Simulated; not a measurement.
The guess for In6O was proposed by analogy with related compounds (P-31c, No. 163). Its size is a guess.

```cif
data_structure
_symmetry_space_group_name_H-M 'P-31c'
_symmetry_Int_Tables_number 163
_cell_length_a 5.7500
_cell_length_b 5.7500
_cell_length_c 10.8300
_cell_angle_alpha 90.000
_cell_angle_beta 90.000
_cell_angle_gamma 120.000
_cell_volume 310.10
loop_
_atom_site_label
_atom_site_type_symbol
_atom_site_symmetry_multiplicity
_atom_site_Wyckoff_symbol
_atom_site_fract_x
_atom_site_fract_y
_atom_site_fract_z
_atom_site_occupancy
In1 In 12 i 0.66667 0.66663 0.62500 1
O1 O 2 c 0.66667 0.33333 0.75000 1
```

Method: DFT PBE, scalar-relativistic, plane waves, PAW. Cutoff 420 eV, Gaussian smearing, Γ-centred meshes. Cell and atoms relax first on a coarse mesh, the cell is then made exact in the group found at 0.06 to 0.08 Å, and last on a converged mesh; the steps can't lower the symmetry of their start. No spin polarisation.

A guess keeps its type if space group and coordination stay and the shape of the cell changes little (axis ratios within about 15 %, angles within 6°); the volume may change.

**Question.** Does this structure survive the relaxation?

**Answer.** It keeps its type. The symmetry stays P-31c (No. 163). The volume per atom grows by 10.7 %, from 22.1 to 24.5 Å³. The shortest distance goes from 2.35 Å (In–O) to 2.48 Å (In–O). The ratio c/a of the conventional cell changes by a factor of 1.03. Counting neighbours within 15 % of an atom's shortest distance, the start has In 1, O 6 and the end In 1, O 6.

Energies over the elements count from the elements' standard structures at the same level (O₂ as a molecule), with no fitted energy shifts.

**Question.** At what energy does it end?

**Answer.** −0.20 eV/atom.

The last run used a 6×6×4 mesh (in the run's order of axes) for its 14-atom cell and Gaussian smearing of 0.10 eV. A structure relaxed within its symmetry needn't be a true minimum. Another cell of the same search, in Cm, lies 114 meV/atom lower, so this cell isn't the stable form at this level.

Wall times, where recorded: PBE single point (2 runs, 14 atoms), 21 to 22 s each on one thread; PBE cell relaxation (3 runs, 7 to 14 atoms), 40 s to 6.8 min each on 1 to 4 threads. They ran on Arm Neoverse V2 or Intel Xeon 6975P-C (Granite Rapids). Launch command of the longest: `dft run input.yaml --threads 4 --pin off --max-ram 10240MiB --backend cpu --events-out ev --progress --plain --runs-dir out`. Each time covers all that its run computed. The hosts were shared with other jobs. The program was a development build.
